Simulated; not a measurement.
SnI4: Electric field gradients

The cell is a structure deposited in the COD whose atoms were relaxed with PBE, the cell held.

```cif
data_SnI4
_symmetry_space_group_name_H-M 'Pa-3'
_symmetry_Int_Tables_number 205
_cell_length_a 12.2600
_cell_length_b 12.2600
_cell_length_c 12.2600
_cell_angle_alpha 90.000
_cell_angle_beta 90.000
_cell_angle_gamma 90.000
loop_
_atom_site_label
_atom_site_type_symbol
_atom_site_symmetry_multiplicity
_atom_site_Wyckoff_symbol
_atom_site_fract_x
_atom_site_fract_y
_atom_site_fract_z
Sn Sn 8 c 0.1292 0.1292 0.1292
I9 I 8 c 0.2565 0.2565 0.2565
I17 I 24 d 0.0051 0.9991 0.2577
```

One atom of each set is listed.

All values are calculated (DFT, LDA, plane waves and PAW, scalar-relativistic, 420 eV cutoff, Γ-centred 3×3×3 k-points, Fermi–Dirac smearing 0.02 eV), not measured.

V_zz is the principal component of the electric field gradient with the largest magnitude, η = (V_xx − V_yy)/V_zz and C_Q = eQV_zz/h.

I-127: I = 5/2, Q = -688.2 mb. Nuclear quadrupole moments: year-2017 set (Pyykkö).

```csv
site,atoms,first shell,V_zz (10²¹ V/m²),η,C_Q (MHz)
Sn,8,4 I at 2.70–2.71 Å,-0.42,0.00,–
I9,8,1 Sn at 2.70 Å,87.1,0.00,-1450
I17,24,1 Sn at 2.71 Å,85.2,0.01,-1417
```

An axis of threefold or higher order runs through Sn and I9, so V_zz lies along it and η is zero. At I17 V_zz points along its bond to Sn (within 1°).

Sn has no stable isotope with a ground-state quadrupole moment in the table, so no C_Q is given.

Without spin–orbit coupling the gradients at and beside I can be off by some per cent, at some sites by more.

Hardware: 4 threads of AMD EPYC 9R45 96-Core Processor (Zen 5) (x86_64; 16 cores open to the job, memory cap 10.0 GiB, no GPU), a shared host with a load of 0.6 a core. Wall time 39 s, CPU time 2.5 min, peak memory 7.3 GiB.
